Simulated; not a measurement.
The calculation used an electronic-structure code, DFT PBE, scalar-relativistic, plane waves, PAW. All cells share a 420 eV cutoff and Γ-centred k meshes spaced at most about 0.3 Å⁻¹ (about 0.25 or finer for metals, 2π included). Collinear spin in cells that started with moments and kept them past the coarse steps, no spin elsewhere.

These are static total energies at zero pressure. All come from trial cells, and lower structures may exist.

**Question.** These unrelaxed guesses for Ge₅Mo are each relaxed within their symmetry. Order them by the energy at which they end, lowest first.
A.

```cif
data_structure
_symmetry_space_group_name_H-M 'P4/mmm'
_symmetry_Int_Tables_number 123
_cell_length_a 3.0602
_cell_length_b 3.0602
_cell_length_c 12.9629
_cell_angle_alpha 90.000
_cell_angle_beta 90.000
_cell_angle_gamma 90.000
_cell_volume 121.39
loop_
_atom_site_label
_atom_site_type_symbol
_atom_site_symmetry_multiplicity
_atom_site_Wyckoff_symbol
_atom_site_fract_x
_atom_site_fract_y
_atom_site_fract_z
_atom_site_occupancy
Ge1 Ge 2 h 0.50000 0.50000 0.33448 1
Ge2 Ge 2 g 0.00000 0.00000 0.17599 1
Ge3 Ge 1 b 0.00000 0.00000 0.50000 1
Mo1 Mo 1 c 0.50000 0.50000 0.00000 1
```

B.

```cif
data_structure
_symmetry_space_group_name_H-M 'P6/mmm'
_symmetry_Int_Tables_number 191
_cell_length_a 5.3511
_cell_length_b 5.3511
_cell_length_c 4.4216
_cell_angle_alpha 90.000
_cell_angle_beta 90.000
_cell_angle_gamma 120.000
_cell_volume 109.65
loop_
_atom_site_label
_atom_site_type_symbol
_atom_site_symmetry_multiplicity
_atom_site_Wyckoff_symbol
_atom_site_fract_x
_atom_site_fract_y
_atom_site_fract_z
_atom_site_occupancy
Ge1 Ge 2 c 0.33333 0.66667 0.00000 1
Ge2 Ge 3 g 0.50000 0.00000 0.50000 1
Mo1 Mo 1 a 0.00000 0.00000 0.00000 1
```

C.

```cif
data_structure
_symmetry_space_group_name_H-M 'F-43m'
_symmetry_Int_Tables_number 216
_cell_length_a 7.6403
_cell_length_b 7.6403
_cell_length_c 7.6403
_cell_angle_alpha 90.000
_cell_angle_beta 90.000
_cell_angle_gamma 90.000
_cell_volume 445.99
loop_
_atom_site_label
_atom_site_type_symbol
_atom_site_symmetry_multiplicity
_atom_site_Wyckoff_symbol
_atom_site_fract_x
_atom_site_fract_y
_atom_site_fract_z
_atom_site_occupancy
Ge1 Ge 4 c 0.25000 0.25000 0.25000 1
Ge2 Ge 16 e 0.62500 0.12500 0.12500 1
Mo1 Mo 4 a 0.00000 0.00000 0.00000 1
```

D.

```cif
data_structure
_symmetry_space_group_name_H-M 'P-62m'
_symmetry_Int_Tables_number 189
_cell_length_a 5.1690
_cell_length_b 5.1690
_cell_length_c 4.9298
_cell_angle_alpha 90.000
_cell_angle_beta 90.000
_cell_angle_gamma 120.000
_cell_volume 114.07
loop_
_atom_site_label
_atom_site_type_symbol
_atom_site_symmetry_multiplicity
_atom_site_Wyckoff_symbol
_atom_site_fract_x
_atom_site_fract_y
_atom_site_fract_z
_atom_site_occupancy
Ge1 Ge 3 f 0.00000 0.65828 0.00000 1
Ge2 Ge 2 d 0.66667 0.33333 0.50000 1
Mo1 Mo 1 b 0.00000 0.00000 0.50000 1
```

**Answer.** A (ends in P4/mmm, 0 meV/atom), D (ends in P-62m, 58 meV/atom), C (ends in F-43m, 0.44 eV/atom), B (ends in P6/mmm, 0.58 eV/atom). Even the lowest end lies +0.19 eV/atom against the elements.

The magnetic state reached may not be the lowest. Cells relaxed within their symmetry can be saddle points. Some structure types and database cells were kept out of the candidates from the start, so a known form may be missing.

Run times: 4 of the runs behind this (PBE cell relaxation; inputs of 6 atoms) took 4.2 to 12 min of wall time each, on one thread of Intel Xeon at 2.5 GHz (Skylake/Cascade Lake). Launch command: `dft run input.yaml --threads 1 --pin off --max-ram 2560MiB --backend cpu --events-out ev --progress --plain --runs-dir out`. The hosts were shared, and the program was a development build.
